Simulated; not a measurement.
# GaPt3: further runs on a relaxed guess

This session takes a relaxed cell of GaPt3 and sets out to repeat the electronic structure at other levels of theory.

Method: DFT PBE, scalar-relativistic, plane waves, PAW, unless a step names another level.

1 further run of the same task is left out (it didn't finish). Runs told in other sessions of the task aren't counted.

## (1) The structure to begin with

It takes space group Pm-3m (No. 221, cubic). The conventional cell has a = 3.942 Å, b = 3.942 Å, c = 3.942 Å, α = 90.00°, β = 90.00°, γ = 90.00°. Ga (site symmetry m-3m) is surrounded by 12 Pt at 2.79 Å. Pt (site symmetry 4/mmm) has 4 Ga at 2.79 Å and 8 Pt at 2.79 Å in its first shell of neighbours.

As a file:

```cif
data_structure
_symmetry_space_group_name_H-M 'Pm-3m'
_symmetry_Int_Tables_number 221
_cell_length_a 3.9423
_cell_length_b 3.9423
_cell_length_c 3.9423
_cell_angle_alpha 90.000
_cell_angle_beta 90.000
_cell_angle_gamma 90.000
_cell_volume 61.27
loop_
_atom_site_label
_atom_site_type_symbol
_atom_site_symmetry_multiplicity
_atom_site_Wyckoff_symbol
_atom_site_fract_x
_atom_site_fract_y
_atom_site_fract_z
_atom_site_occupancy
Ga1 Ga 1 b 0.50000 0.50000 0.50000 1
Pt1 Pt 3 d 0.50000 0.00000 0.00000 1
```

It is the end of an earlier relaxation with the same method, from a generated guess; it is a trial structure. At a tolerance of 0.05 Å it has space group Pm-3m (No. 221); it has 15.32 Å³/atom, an uncorrected energy of -0.43 eV/atom over the elements and, on its mesh, gap none (metal).

## (2) The same geometry with r2SCAN

The input, input.yaml:

```yaml
crystal:
  lattice:
    - [3.9422887376, 0.0, 0.0]
    - [0.0, 3.9422887376, 0.0]
    - [0.0, 0.0, 3.9422887376]
  atoms:
    - { symbol: Ga, position: [0.5, 0.5, 0.5] }
    - { symbol: Pt, position: [0.5, 0.0, 0.0] }
    - { symbol: Pt, position: [0.0, 0.5, 0.0] }
    - { symbol: Pt, position: [0.0, 0.0, 0.5] }
basis:
  ecutwfc: 500
kpoints:
  mp_grid: { grid: [12, 12, 12] }
  band_path:
    path:
      - [[0.0, 0.0, 0.0], [0.0, 0.5, 0.0], [0.5, 0.5, 0.0], [0.0, 0.0, 0.0], [0.5, 0.5, 0.5], [0.0, 0.5, 0.0]]
      - [[0.5, 0.5, 0.5], [0.5, 0.5, 0.0]]
    npoints: 14
hamiltonian:
  xc: r2scan
scf:
  occupations: { method: gaussian, width: 0.1 }
  n_extra_bands: 10
output:
  forces: true
  stress: true
  eigenvalues: true
  populations: true
  dos: { projected: true, de: 0.02, nscf_kmesh: { grid: [15, 15, 15] } }
  bader: true
  write_density: true
  write_potential: true
  elf: true
  volumetric_format: npy
```

Started as:

```sh
$ dft run input.yaml --threads 1 --pin off --max-ram 2560MiB --backend cpu --events-out ev --progress --plain --runs-dir out
```

## (3) The same geometry with PBE with spin-orbit coupling

Edit input.yaml of step 2 so:

```diff
@@ -11,3 +11,3 @@
 basis:
-  ecutwfc: 500
+  ecutwfc: 420
 kpoints:
@@ -18,8 +18,7 @@
       - [[0.5, 0.5, 0.5], [0.5, 0.5, 0.0]]
-    npoints: 14
+    npoints: 10
 hamiltonian:
-  xc: r2scan
+  xc: pbe
 scf:
   occupations: { method: gaussian, width: 0.1 }
-  n_extra_bands: 10
 output:
@@ -29,4 +28,4 @@
   populations: true
-  dos: { projected: true, de: 0.02, nscf_kmesh: { grid: [15, 15, 15] } }
-  bader: true
+  dos: { projected: true, de: 0.02 }
+  bader: false
   write_density: true
@@ -35 +34,4 @@
   volumetric_format: npy
+magnetization:
+  noncollinear: true
+  spin_orbit: true
```

(Steps that only read results are left out.)

**Question.** What will these runs give? Wanted: gap; states at the Fermi level; Bader charges (for each run or level that gives them).

**Answer**, as computed:

```
                                                quantity                 value
                                            gap (r2SCAN)          none (metal)
                      states at the Fermi level (r2SCAN)  2.93 per eV per cell
                                  Bader charges (r2SCAN)  Ga +0.98, Pt -0.33 e
                      gap (PBE with spin-orbit coupling)          none (metal)
states at the Fermi level (PBE with spin-orbit coupling)  2.71 per eV per cell
```

What this shows: All levels find a metal. At this fixed cell r2SCAN gives -5.9 GPa, so it would relax to a smaller volume. PBE with spin-orbit coupling cost 2.8 times the CPU time of PBE on a shared host. Only the runs so marked include spin-orbit coupling; the others lack it, which matters for elements this heavy.

Wall-clock times with 4 atoms in the input, where recorded: PBE cell relaxation, 84 s; r2SCAN single point, 2.7 min; PBE single point with spin-orbit coupling, 4.2 min. They ran on one thread of Intel Xeon at 2.5 GHz (Skylake/Cascade Lake). The times give a sense of scale, and aren't a controlled comparison. The machines were shared with other jobs. The program was a development build.
